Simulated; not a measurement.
CsBr (zincblende) (r2SCAN geometry), in the program:

```
CELL_PARAMETERS angstrom
0.00000 4.09177 4.09177
4.09177 0.00000 4.09177
4.09177 4.09177 0.00000
ATOMIC_POSITIONS crystal
Cs 0.00000 0.00000 0.00000
Br 0.25000 0.25000 0.25000
```

G0W0@PBE with 515 empty bands, a screening cutoff of 140 eV and a 4×4×4 mesh (PAW, contour deformation) gives 6.632 eV over the mesh points, from a PBE gap of 3.969 eV; it sums over 523 bands with 531 plane waves in the screening and a wave cutoff of 420 eV. The G0W0 figures hold for the stated bands, cutoff and mesh and aren't extrapolated. No spin polarisation. The prototype was imposed, so other structures may be more stable.

**Question.** Another run gave a Kohn-Sham gap of 3.969 eV and a G0W0 gap of 6.428 eV, summing over 230 bands with 229 plane waves in the screening and a wave cutoff of 420 eV. What was changed?

**Answer.** Empty bands 222, screening cutoff 80 eV. The counts of bands and plane waves show it.

**Question.** Estimate the gap with empty bands 946, screening cutoff 210 eV.

**Answer.** 6.715 eV (+0.083 eV), from a Kohn-Sham gap of 3.969 eV.

The runs are scalar-relativistic, without spin-orbit coupling.

Cost: 3 timed runs behind this (inputs of 2 atoms) took 43 s to 29 min of wall time each, on 2 threads of Arm Neoverse V2. Launch command: `dft run input.yaml --threads 2 --pin off --max-ram 3686MiB --backend cpu --events-out ev --progress --plain --runs-dir out`. The hosts were shared, so the times are rough. The program was a development build.
